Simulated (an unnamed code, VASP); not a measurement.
# Cross-check of Ga27HN27 (start site: H_i (antibonding, by N)) between VASP and the unnamed code

Aim: how closely do two programs agree when they are given the same cell, functional and k mesh? The cell is taken from a series of runs on this material, whose earlier steps may have relaxed, scaled, displaced or heated it; both programs get it as it stands.

Method: plane waves, with VASP 6.6.1 beside it; r2SCAN, in the unnamed code.

## 1. The starting structure

The cell holds 55 atoms: 27 Ga, 27 N and 1 H. Cell: a = 9.685 Å, b = 9.685 Å, c = 9.685 Å, α = 60.0°, β = 60.0°, γ = 60.0°. It derives from GaN (GaN (F-43m)). Nearest the centre at fractional (0.461, 0.461, 0.285): H55 at 0.16 Å, N41 at 0.87 Å, Ga23 at 2.04 Å, Ga17 at 2.05 Å, Ga14 at 2.05 Å, N49 at 2.45 Å, N43 at 2.45 Å, N40 at 2.45 Å. The cell carries charge +1.

Coordinates:

```xyz
55
Lattice="0.0000 6.8485 6.8485 6.8485 0.0000 6.8485 6.8485 6.8485 0.0000" Properties=species:S:1:pos:R:3 pbc="T T T"
Ga    6.8505    6.8452   13.6886
Ga    2.2835    9.1270    6.8521
Ga    4.5688   11.4121    6.8441
Ga    9.1299   13.6952    9.1316
Ga    4.5609    9.1269    9.1296
Ga    6.8497   11.4088    9.1104
Ga    4.5729    6.8453   11.4111
Ga    6.8545    9.1210   11.4071
Ga    9.1513   11.4088   11.4118
Ga    6.8519    9.1245    2.2831
Ga    2.2834    4.5557    2.2810
Ga   11.4139    6.8443    9.1103
Ga    9.1299    9.1246    4.5611
Ga    4.5087    4.5033    4.4418
Ga    6.9126    6.9075    4.5005
Ga    4.5762    2.2697    6.8369
Ga    6.9714    4.5033    6.9042
Ga    9.1512    6.8444    6.8476
Ga    6.8505    4.5676   11.4110
Ga    9.1263    6.8492   11.4070
Ga   11.4140    9.1460   11.4117
Ga    2.2749    4.5709    6.8368
Ga    4.5084    6.9668    6.9045
Ga    6.8497    9.1461    6.8475
Ga    4.5763    4.5710    9.1381
Ga    6.8544    6.8492    9.1352
Ga    9.1384    9.1331    9.1231
N     1.1406    1.1352    1.1426
N     3.4251    3.4200    1.1395
N     5.7105    5.7052    1.1349
N     3.4221    1.1352    3.4241
N     5.7190    3.4113    3.4026
N     7.9769    5.6929    3.4361
N     5.7147    1.1399    5.6985
N     8.0106    3.4114    5.6940
N    10.2782    5.7052    5.7026
N     1.1404    3.4166    3.4242
N     3.4166    5.7136    3.4026
N     5.6980    7.9716    3.4361
N     3.4278    3.4224    5.6937
N     5.6067    5.6013    5.8061
N     7.9769    7.9717    5.7150
N     5.7195    3.4225    7.9853
N     8.0105    5.7137    7.9965
N    10.2806    7.9947    7.9811
N     1.1452    5.7093    5.6984
N     3.4165    8.0055    5.6940
N     5.7104   10.2730    5.7026
N     3.4279    5.7141    7.9851
N     5.7190    8.0053    7.9965
N     8.0001   10.2753    7.9811
N     5.7147    5.7094   10.2679
N     7.9981    7.9927   10.2636
N    10.2806   10.2753   10.2614
H     5.0097    5.0063    6.4038
```

## 2. The unnamed code: single point, r2SCAN

The unnamed code runs on its PAW soft_1 files.

A single point takes one fixed geometry, so differences don't come from the geometry; what else differs is listed under the comparison.

The input, input.yaml:

```yaml
crystal:
  checkpoint: "../qp1.relax.run"
  host: checkpoint
total_charge: 1
basis:
  ecutwfc: 500
  xc_grid: 2
hamiltonian:
  xc: r2scan
  pseudopotentials: { kind: paw, paw: { folder: soft_1 } }
kpoints:
  mp_grid: { grid: [2, 2, 2], shift: [0.5, 0.5, 0.5] }
scf:
  occupations: { method: fixed }
  max_iter: 60
output:
  forces: true
  eigenvalues: true
  charged_corrections:
    epsilon: 6.0
    static_epsilon: 10.56
    defect_position: [0.460716, 0.460716, 0.284518]
  eigenstates: { localisation: true }
  populations: true
  band_densities: [{ bands: [v1, v1] }, { bands: [c1, c1] }]
  write_density: true
  write_potential: true
  volumetric_format: npy
  elf: true
checkpoint:
  read: "../qp1.relax.run"
  write: "../qp1.point.run"
  compress: false
  write_wavefunctions: false
  write_every: 100000
```

The run is started by

```bash
$ dft run input.yaml --threads 4 --pin off --max-ram 7536MiB --backend cpu --events-out ev --progress --plain --runs-dir out
```

Numbers of over 12 decimals in the logs are rounded to 6 here.

The log of the run:

```text
crystal.checkpoint: the structure is that of <dir>, a `relax` run, at its step 7: its result, under r2scan at a charge of 1 e; 55 atoms read, 0 with a starting moment; crystal.structure_sha256 for this input is
Engine: dft, x86_64-unknown-linux-gnu
Pseudopotentials: kind: paw
Pseudopotential: Ga, paw, valence charge 13, recommended cutoff 500 eV (meta_gga), soft_1/Ga.paw
Pseudopotential: N, paw, valence charge 5, recommended cutoff 500 eV (meta_gga), soft_1/N.paw
Pseudopotential: H, paw, valence charge 1, recommended cutoff 500 eV (meta_gga), soft_1/H.paw
Functional definition: r2SCAN
  parameter k0 = 0.174
  parameter k1 = 0.065
  parameter a1 = 4.9479
  exchange = r2scan_x(k0 = k0, k1 = k1, a1 = a1)
  correlation = r2scan_c
Crystal: 55 atoms, lattice volume = 642.416 Å³
Basis set: ecut = 500 eV, 16361 PW (Γ), exchange–correlation on 144×144×144 points (8 copies of the dense FFT grid, shifted against one another)
Bands: 298, of which v1, the nominal top of the filled ones, is band 243 counted from 1 (242 counted from 0)
Symmetry: 1 space group operations
Space group: P1 (ITA 1), of the structure as read, at distance tolerance 8.6e-5 Å
k-points: 4 of 8 (time reversal used)
Non-local potential: Ga, projectors of the file, l = 0: 2, l = 1: 2, l = 2: 3, l = 3: 1
Non-local potential: N, projectors of the file, l = 0: 2, l = 1: 2, l = 2: 1
Non-local potential: H, projectors of the file, l = 0: 2, l = 1: 1
PAW form: soft (Blöchl's): semilocal exchange-correlation on the pseudo side does not see the compensation charge
PAW frozen core: Ga, regenerated for the run's functional (the file was generated under x = pbe(κ = 0.804, μ = 0.219515), c = pbe(β = 0.066725))
PAW frozen core: N, regenerated for the run's functional (the file was generated under x = pbe(κ = 0.804, μ = 0.219515), c = pbe(β = 0.066725))
PAW one-centre angular grid: Ga, 590 points (default); XC on 160 Gauss nodes
PAW one-centre angular grid: N, 302 points (default); XC on 160 Gauss nodes
PAW one-centre angular grid: H, 302 points (default); XC on 160 Gauss nodes
Initial density: read from a saved state, or passed on in memory by an earlier SCF of this step, an earlier step, the calling program or the single point that the run made first
Initial wavefunctions: those read from a saved state, or passed on in memory by an earlier step or the calling program
Functional: x = r2scan, c = r2scan; τ floored in thin density (d = 2e-4 eV/Å³)
SCF iter   1: F=—  HF=-112786.520034 eV  |F-HF|=—  |Δ(HF+E_count)|=         —  Δρ=1.31e-6  dr2=1.38e-8  dr2_τ=2.25e-10  ethr=8.98e-12  ⟨swp⟩=3.0  Hψ=2935  notcnv=0
preconditioner: auto → Resta (q_TF=auto, 2.604 Å⁻¹)  ε∞=4.5  [insulator: Δε(μ)=2.606 eV  Ē_g=17.178 eV  n_scr=180 (ndim 8)  ℏωp=32.3 eV  f_vac=0.003  ε∞_Penn≈4.5]
SCF iter   2: F=-112786.520034 eV  HF=-112786.520034 eV  |F-HF|=2.12e-9  |Δ(HF+E_count)|=   3.55e-9  Δρ=9.00e-7  dr2=6.63e-9  dr2_τ=1.01e-10  ethr=2.84e-12  ⟨swp⟩=6.0  Hψ=5405  notcnv=0
SCF 1 converged in 2 iterations: F = -112786.520034 eV  dr2 = 6.63e-9
  greatest PAW one-centre occupation: 0.994 electrons in one spin orbital (limit 2), on the Ga atom at site 28 (counted from 0), in its partial waves of l = 2
SCF converged after 2 iterations
Free energy (F): -112786.520034 eV
Harris-Foulkes:  -112786.520034 eV  (|F-HF|=2.12e-9)
Internal energy: -112786.520034 eV  (E = F + TS)
E sigma→0 (E₀):  -112786.520034 eV
Fermi energy:    8.724509 eV
--- Per-component energies (eV) ---
  E_band       = -695.180629
  E_kinetic    = 6448.517000
  E_local      = -39101.495976  (includes V_loc(G=0)·N_el)
  E_nonlocal   = -1436.269524
  E_hartree    = 24573.760120
  E_xc         = -3110.657429
  E_vxc        = -3756.625015  (∫ρ·V_xc dr)
  E_paw        = -57813.705575  (= ΣΔE_a)
  E_vpaw       = -12202.273978  (= ΣTr[D̂ρ^β])
  E_aug_tail   = -0.000104  (compensation charges beyond the density's cutoff)
  E_vtau       = 205.447162  (kinetic-family band-sum trace: ∫τ·v_τ [+ j·A + Jᵃ·Aᵃ] dr)
  E_ewald      = -42328.237533
  E_core_change = -18.431014  (= ΣΔE_core)
  E_smearing   = -0.000000  (= −TS)
  E_closure    = 0.000000  (closes the sum)
  E_deformation_potential = 17.344990  (in the stress; not in F)
  Σ components = -112786.520034   (vs F -112786.520034, Δ=0.00e0)
--- Forces (eV/Å), atoms counted from 1 ---
  atom   1  Ga     0.00121342     0.00062940    -0.00109551
  atom   2  N     -0.00140319     0.00006503    -0.00014467
  atom   3  Ga    -0.00060317    -0.00121934     0.00127283
  atom   4  N      0.00046196     0.00087897    -0.00081792
  atom   5  Ga    -0.00022032    -0.00005358     0.00022938
  atom   6  N     -0.00065200     0.00029706     0.00133583
  atom   7  Ga     0.00171565     0.00157601    -0.00141176
  atom   8  N     -0.00067781     0.00057893     0.00100203
  atom   9  Ga    -0.00156884    -0.00133415     0.00024738
[...]
k-point 2: bands = [... 239 lower, 8.1377, 8.3134, 8.4339, 8.5513, 12.3378, 12.8637, 12.9158, 13.3751, ... 51 higher]
  k-point 3: bands = [... 239 lower, 8.1378, 8.3134, 8.4340, 8.5512, 12.3378, 12.8640, 12.9157, 13.3752, ... 51 higher]
--- Löwdin populations: 55 sites ---
  site symbol       q [e]
     0     Ga     12.1630
     1      N      5.7832
     2     Ga     12.1645
     3      N      5.7842
     4     Ga     12.1632
     5      N      5.7846
     6     Ga     12.1666
     7      N      5.7831
     8     Ga     12.1644
     9      N      5.7855
    10     Ga     12.1588
    11      N      5.7799
    12     Ga     12.1630
    13      N      5.7844
    14     Ga     12.1555
    15      N      5.7855
    16     Ga     12.1588
    17      N      5.7847
    18     Ga     12.1666
    19      N      5.7831
    20     Ga     12.1644
    21      N      5.7855
    22     Ga     12.1588
    23      N      5.7799
[...]
47      N      5.7835
    48     Ga     12.1725
    49      N      5.7844
    50     Ga     12.1555
    51      N      5.7840
    52     Ga     12.1610
    53      N      5.7836
    54      H      0.6883
  spilling = 0.001653 (of n_electrons = 486.000000)
--- Band densities, each state counted as filled ---
  window                                       electrons  max residual (eV)  cut levels
  bands: [v1, v1]                               2.000000             3.4e-9           0
  bands: [c1, c1]                               2.000000             1.1e-5           0
```

The job ended after 35 s (4 threads of Intel Xeon Platinum 8559C (Emerald Rapids), shared host; peak memory 4.4 GiB).

## 3. VASP: single point, r2SCAN

The same cell, functional and mesh now go to VASP, with its own data sets.

Lines of VASP's logs that name or quote its potential files are left out.

The input, INCAR:

```
SYSTEM = Ga27HN27
PREC = Accurate
ENCUT = 580
EDIFF = 1E-06
NELM = 120
ISMEAR = 0
SIGMA = 0.01
LREAL = Auto
ALGO = Normal
METAGGA = R2SCAN
LASPH = .TRUE.
NELECT = 486
NBANDS = 288
LORBIT = 11
LWAVE = .FALSE.
LCHARG = .FALSE.
ISIF = 2
ISYM = 0
GGA_COMPAT = .FALSE.
EFERMI = MIDGAP
LMIXTAU = .TRUE.
KPAR = 4
```

The input, POSCAR:

```
Ga27HN27
1.0
    0.0000000000      6.8485001922      6.8485001922
    6.8485001922      0.0000000000      6.8485001922
    6.8485001922      6.8485001922      0.0000000000
Ga N H
27 27 1
Direct
    0.9990018888      0.9997784045      0.0005196345
    0.9998948710      0.0006341202      0.3328018202
    0.9993001034      0.0000629474      0.6670683335
    0.9999852731      0.3333860393      0.9997450958
    0.9998965622      0.3331785419      0.3327962272
    0.9979921547      0.3322822649      0.6678875692
    0.9990108338      0.6672052084      0.0005204108
    0.9982840999      0.6673445318      0.3335360295
    0.9979763006      0.6683400714      0.6679064751
    0.3326061928      0.0007589429      0.9997365803
    0.3324278891      0.0006444942      0.3327781105
    0.3315108115      0.9987562119      0.6678722468
    0.3326131760      0.3333879108      0.9997423286
    0.3238938287      0.3246818363      0.3336692471
    0.3282022023      0.3289471952      0.6804180205
    0.3307566474      0.6675477467      0.0006541372
    0.3238767506      0.6842631003      0.3336853318
    0.3315160325      0.6683476144      0.6678890739
    0.6664333251      0.9997700410      0.0005188568
    0.6665646818      0.9990602497      0.3335331874
    0.6675730992      0.9987325238      0.6679090013
    0.6667737131      0.3315207874      0.0006557410
    0.6835730639      0.3246002526      0.3337041818
    0.6675862540      0.3322731146      0.6679009751
    0.6667684666      0.6675479751      0.0006700229
    0.6665714388      0.6673335223      0.3335347209
    0.6656774089      0.6664509383      0.6679157622
    0.0830262136      0.0838166532      0.0827287641
    0.0828163744      0.0835745050      0.4165565224
    0.0824674946      0.0832471586      0.7505864723
    0.0830287982      0.4169526066      0.0827266506
    0.0799337552      0.4169078464      0.4181727611
    0.0841145158      0.4176223994      0.7471505699
    0.0820423445      0.7500411437      0.0844098921
    0.0799274455      0.7514969988      0.4181962473
    0.0824744001      0.7502098234      0.7505892678
    0.4161765912      0.0838120535      0.0827059472
    0.4161184718      0.0807253620      0.4181624719
    0.4168562635      0.0848761627      0.7471363283
    0.4153021713      0.4160827120      0.0844302930
    0.4235060446      0.4242860316      0.3943849723
    0.4168668580      0.4176269743      0.7471457277
    0.4152903500      0.7506980585      0.0844502964
    0.4161291281      0.7514953257      0.4181714825
    0.4158003814      0.7495724452      0.7515704179
    0.7492533348      0.0828149709      0.0844096397
    0.7507426890      0.0806802705      0.4181928767
    0.7494491608      0.0832327390      0.7505855274
    0.7498960310      0.4160692555      0.0844636315
    0.7507401566      0.4168895229      0.4181777750
    0.7487965018      0.4165775769      0.7515717579
    0.7492613420      0.7500287936      0.0844100383
    0.7489400786      0.7497196168      0.4181348818
    0.7487875092      0.7495531104      0.7515890438
    0.4672873660      0.4677834200      0.2637261387
```

The input, KPOINTS:

```
Points of the shifted mesh
8
Reciprocal
 0.2500000000  0.2500000000  0.2500000000 1
 0.2500000000  0.2500000000  0.7500000000 1
 0.2500000000  0.7500000000  0.2500000000 1
 0.2500000000  0.7500000000  0.7500000000 1
 0.7500000000  0.2500000000  0.2500000000 1
 0.7500000000  0.2500000000  0.7500000000 1
 0.7500000000  0.7500000000  0.2500000000 1
 0.7500000000  0.7500000000  0.7500000000 1
```

PAW data sets: Ga_d, N and H (PBE family, release 64).

The run is started by

```bash
$ mpirun -np 8 vasp_std
```

The log of the run:

```text
[banner, memory and clock lines left out]
running    8 mpi-ranks, on    1 nodes
[...]
|                                                                             |
|           W    W    AA    RRRRR   N    N  II  N    N   GGGG   !!!           |
|           W    W   A  A   R    R  NN   N  II  NN   N  G    G  !!!           |
|           W    W  A    A  R    R  N N  N  II  N N  N  G       !!!           |
|           W WW W  AAAAAA  RRRRR   N  N N  II  N  N N  G  GGG   !            |
|           WW  WW  A    A  R   R   N   NN  II  N   NN  G    G                |
|           W    W  A    A  R    R  N    N  II  N    N   GGGG   !!!           |
|                                                                             |
|     For optimal performance we recommend to set                             |
|       NCORE = 2 up to number-of-cores-per-socket                            |
|     NCORE specifies how many cores store one orbital (NPAR=cpu/NCORE).      |
|     This setting can greatly improve the performance of VASP for DFT.       |
[...]
DAV:   5    -0.729551562671E+03   -0.43406E+02   -0.42989E+02  7640   0.465E+01BRMIX: very serious problems
 the old and the new charge density differ
 old charge density:   487.00000 new  486.00000
BRMIX: very serious problems
 the old and the new charge density differ
 old charge density:   487.00000 new  486.00000
BRMIX: very serious problems
 the old and the new charge density differ
 old charge density:   487.00000 new  486.00000
BRMIX: very serious problems
 the old and the new charge density differ
 old charge density:   487.00000 new  486.00000
    0.364E+01
DAV:   6    -0.633551217921E+03    0.96000E+02   -0.16618E+02  7288   0.562E+01    0.119E+01
DAV:   7    -0.595698996959E+03    0.37852E+02   -0.31493E+01  5288   0.140E+01    0.830E+00
DAV:   8    -0.625667347034E+03   -0.29968E+02   -0.18111E+01  5448   0.286E+01    0.423E+00
DAV:   9    -0.594915155492E+03    0.30752E+02   -0.77089E+00  5248   0.129E+01    0.181E+00
[...]
DAV:  26    -0.599085762526E+03   -0.21766E-05   -0.29060E-06  3792   0.477E-02    0.268E-03
DAV:  27    -0.599085766997E+03   -0.44710E-05   -0.14881E-06  3072   0.116E-02    0.177E-03
DAV:  28    -0.599085767353E+03   -0.35594E-06   -0.55464E-07  2784   0.516E-03
   1 F= -.59908577E+03 E0= -.59908577E+03  d E =0.000000E+00
```

From OUTCAR (step 3):

```text
  Total      -33.8663077    -33.8637821    -33.8441102     -1.6445251      1.4125519      1.4450379
  in kB      -84.4621281    -84.4558293    -84.4067678     -4.1014241      3.5228860      3.6039057
  external PRESSURE =     -84.4415751 kB  Pullay stress =       0.0000000 kB

 POSITION                                       TOTAL-FORCE (eV/Angst)
 -----------------------------------------------------------------------------------
      6.85054      6.84522     13.68865         0.000003     -0.000448      0.001302
      2.28354      9.12697      6.85212        -0.011508     -0.004408      0.010140
      4.56885     11.41212      6.84414         0.003824      0.008755      0.011292
      9.12995     13.69515      9.13159        -0.011668      0.010546     -0.009078
      4.56093      9.12695      9.12957        -0.017164      0.007819      0.006729
      6.84966     11.40878      9.11038         0.003053      0.011983     -0.005513
      4.57292      6.84529     11.41108         0.003629      0.008191      0.009168
      6.85453      9.12097     11.40706        -0.008390     -0.007376      0.012267
      9.15128     11.40880     11.41177         0.011203      0.003845      0.002559
      6.85189      9.12455      2.28305         0.004802     -0.005277     -0.008701
      2.28344      4.55566      2.28105         0.001912     -0.009382      0.005385
     11.41391      6.84428      9.11033         0.010153      0.003807      0.002210
      9.12994      9.12464      4.56111         0.002918      0.007350     -0.013543
      4.50872      4.50332      4.44177         0.001088      0.005657      0.024257
[...]
-----------------------------------------------------------------------------------
    total drift:                                0.100051      0.090885      0.159728

  FREE ENERGIE OF THE ION-ELECTRON SYSTEM (eV)
  ---------------------------------------------------
  free  energy   TOTEN  =      -599.0857673528 eV

  energy  without entropy=     -599.0857673528  energy(sigma->0) =     -599.08576735

[... 2 further parts left out ...]
```

The run ends at a pressure of -8.44 GPa, with forces up to 0.092 eV/Å.

## 4. Side by side

Known differences besides the potentials themselves: VASP keeps PBE cores, the unnamed code makes them for the functional; fixed occupations in the unnamed code, narrow Gaussian smearing in VASP; the cutoff is 500 eV in the unnamed code and 580 eV in VASP (PREC = Accurate, projectors in real space). Total energies have different zeros and are not compared.

Compared:

| quantity | unnamed code | VASP | difference |
| --- | --- | --- | --- |
| gap on the k mesh (eV) | 2.606 | 2.599 | +0.007 |

The largest component of a force difference here is 49 meV/Å. A gap on the mesh is an upper bound, since the band edges may lie between its points. The cell carries a charge of +1 e against a uniform background, so its pressure also hangs on how the neutralising background is counted, and in a defect's cell a gap may be the spacing between its levels.

## 5. Results

| Property | Result |
| --- | --- |
| difference in gap on the k mesh (single point, r2SCAN) | 0.0073 eV |
| r.m.s. force difference (single point, r2SCAN) | 12 meV/Å |

What this shows: The r.m.s. force difference is 12 meV/Å (single point, r2SCAN), at about the 12 meV/Å picked in this series as the mark of a large difference. Such differences can come from data sets, numerical settings and the points named under the comparisons, not from the functional's error against experiment.

[Lines on the potential files, build, host, timing and source positions are cut from VASP's logs without a mark.]

[Logs are printed without paths, hosts, clocks, repeated set-up lines and the standing remarks that a program may print on its own settings, such as how far it seeks lower states.]

[Hosts, paths, dates, database ids (printed as entryN), source tags and the programs' standing remarks are cut or masked in the printed files.]

[VASP runs that did not converge can be left out without a line of their own.]
